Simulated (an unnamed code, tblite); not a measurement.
# Be₄Te₃Se with GFN2-xTB from a Python script

These are simulated results from tblite 0.8.0, not measurements. The cell was built from a prototype and was relaxed with r2SCAN in plane waves (unnamed code). It may be hypothetical. All runs are without spin polarisation.

The symmetry is I-42m (No. 121, tetragonal); a = 5.537 Å, c = 11.059 Å in the conventional setting, 21.19 Å³ an atom. Around Se lie 4 Be at 2.27 Å; around Be lie 1 Se at 2.27 Å and 3 Te at 2.43–2.46 Å; around Te lie 4 Be at 2.43 Å; around Te lie 4 Be at 2.46 Å.

tblite solves periodic systems at the zone centre alone, so the script builds a cluster of 2×2×1 conventional cells (64 atoms), which folds in a coarse mesh of k points.

run.py reads:

```python
import json
from ase import Atoms
from ase.build import make_supercell
from ase.units import Bohr, GPa, Hartree
from tblite.interface import Calculator

atoms = Atoms(['Se', 'Be', 'Te', 'Be', 'Te', 'Be', 'Te', 'Be'],
              cell=[[-2.76872782, 2.76872782, 5.52957527], [2.76872782, -2.76872782, 5.52957527], [2.76872782, 2.76872782, -5.52957527]],
              scaled_positions=[[0.0, 0.0, 0.0], [0.644617514, 0.644617514, 0.528818273], [0.25, 0.75, 0.5], [0.884200759, 0.355382486, 0.0], [0.5, 0.5, 0.0], [0.115799241, 0.115799241, 0.471181727], [0.75, 0.25, 0.5], [0.355382486, 0.884200759, 0.0]],
              pbc=True)
cluster = make_supercell(atoms, [[0, 2, 2], [2, 0, 2], [1, 1, 0]])
calc = Calculator('GFN2-xTB', cluster.numbers, cluster.positions / Bohr, lattice=cluster.cell[:] / Bohr, periodic=cluster.pbc)
calc.set('temperature', 0.02 / Hartree)
calc.set('max-iter', 150)
res = calc.singlepoint()
levels = res.get('orbital-energies') * Hartree
nv = round(res.get('orbital-occupations').sum() / 2)
cells = len(cluster) // len(atoms)
out = {'energy_per_cell': res.get('energy') * Hartree / cells, 'homo': levels[nv - 1], 'lumo': levels[nv],
       'stress': (-res.get('virial') * Hartree / cluster.get_volume() / GPa).tolist(), 'charges': res.get('charges')[:len(atoms)].tolist(), 'electrons': 2 * nv / cells}
json.dump(out, open('results.json', 'w'))
for key, value in out.items():
    print(key, value)
```

Command: `python run.py`.

The log:

```
------------------------------------------------------------
  cycle        total energy    energy error   density error
------------------------------------------------------------
      1     -104.8384576105  -1.0529271E+02   4.0587328E-01
      2      430.0834945220   5.3492195E+02   1.3345808E+00
      3     -122.2310683332  -5.5231456E+02   2.5544082E-01
      4     -96.68953137370   2.5541537E+01   2.9100870E-01
      5     -121.7707543490  -2.5081223E+01   9.4034578E-02
      6     -122.9431020783  -1.1723477E+00   6.9023262E-02
      7     -123.3716740965  -4.2857202E-01   5.6221317E-02
      8     -123.5141295299  -1.4245543E-01   4.5092289E-02
      9     -124.0883602680  -5.7423074E-01   1.9339085E-02
     10     -124.1121252659  -2.3764998E-02   8.8365665E-03
     11     -124.0645346984   4.7590568E-02   1.2796575E-02
     12     -124.1000363713  -3.5501673E-02   8.1042401E-03
     13     -124.1146049066  -1.4568535E-02   2.4563933E-03
     14     -124.1146900451  -8.5138516E-05   2.0384782E-03
     15     -124.1147305387  -4.0493625E-05   1.4057571E-03
     16     -124.1147836393  -5.3100545E-05   9.9582453E-04
     17     -124.1147431330   4.0506276E-05   7.8751714E-04
     18     -124.1146658660   7.7267061E-05   7.7456329E-04
     19     -124.1146926510  -2.6785071E-05   6.4758654E-04
     20     -124.1148057885  -1.1313745E-04   2.5428376E-04
     21     -124.1148085689  -2.7804034E-06   2.0341959E-04
     22     -124.1148105255  -1.9566639E-06   9.5926516E-05
     23     -124.1148107860  -2.6041107E-07   7.2069212E-05
     24     -124.1148107714   1.4607011E-08   7.3821237E-05
     25     -124.1148107439   2.7426708E-08   7.6477268E-05
     26     -124.1148107468  -2.8415883E-09   6.4296150E-05
     27     -124.1148108863  -1.3954781E-07   4.1373766E-05
     28     -124.1148109681  -8.1806363E-08   3.2904280E-05
     29     -124.1148110881  -1.2000143E-07   1.1280997E-05
------------------------------------------------------------

energy_per_cell -422.16700448254124
homo -6.955109878952273
lumo -2.755883728885696
stress [[6.509427359604486, 3.426914838858231e-07, 2.939063385299386e-06], [3.4269148393340605e-07, 6.509427359604496, 2.93906349252282e-06], [2.9390633858261976e-06, 2.939063492590884e-06, 6.514871861018522]]
charges [-1.1201467146679553, 0.4961545943558623, -0.2889242278545632, 0.49614601615495624, -0.28662072734527144, 0.49614367912615354, -0.28892422785471256, 0.4961460161557988]
electrons 32.0
```

The cycle table is in hartree for the whole cluster, and the lines after it are in eV (the energy for one cell). The printed stress is in GPa and positive in compression, and the pressure is its mean diagonal.

GFN2-xTB gives a gap of 4.20 eV. On the same cell, plane-wave PBE (unnamed code, 6×6×6 k points and the special points) gives a gap of 2.06 eV and r2SCAN a gap of 2.44 eV; on shared hosts these took about 34 and 73 core-seconds on the 8-atom cell. Spin-orbit coupling, left out in all these runs, can cut or reorder the gap by tenths of an eV, up to about 1 eV with Pb or Bi. xTB was fitted to molecules, so gaps, charges and pressures of solids can be far off, and the gap also depends on the size of the cluster.

The same script was run on cells scaled at fixed shape and fractional coordinates:

| volume (Å³/atom) | energy (meV/atom) | pressure (GPa, positive in compression) | gap (eV) |
| --- | --- | --- | --- |
| 18.65 | 195.9 | 19.51 | 3.80 |
| 19.92 | 72.2 | 11.98 | 4.06 |
| 21.19 | 0.0 | 6.51 | 4.20 |
| 22.47 | -34.9 | 2.45 | 4.28 |
| 23.74 | -41.3 | -0.72 | 4.31 |

A Birch-Murnaghan fit puts the minimum at 23.45 Å³/atom, 10.6 % above the given cell, with a bulk modulus of 51.6 GPa at fixed shape.

xTB was fitted mostly to molecules, and a small cluster samples few k points, so gaps, pressures and kinks along a curve can be far from a solid's.

No spin-orbit coupling is included; it can move band edges with weight on the heavy atoms by tenths of an eV.
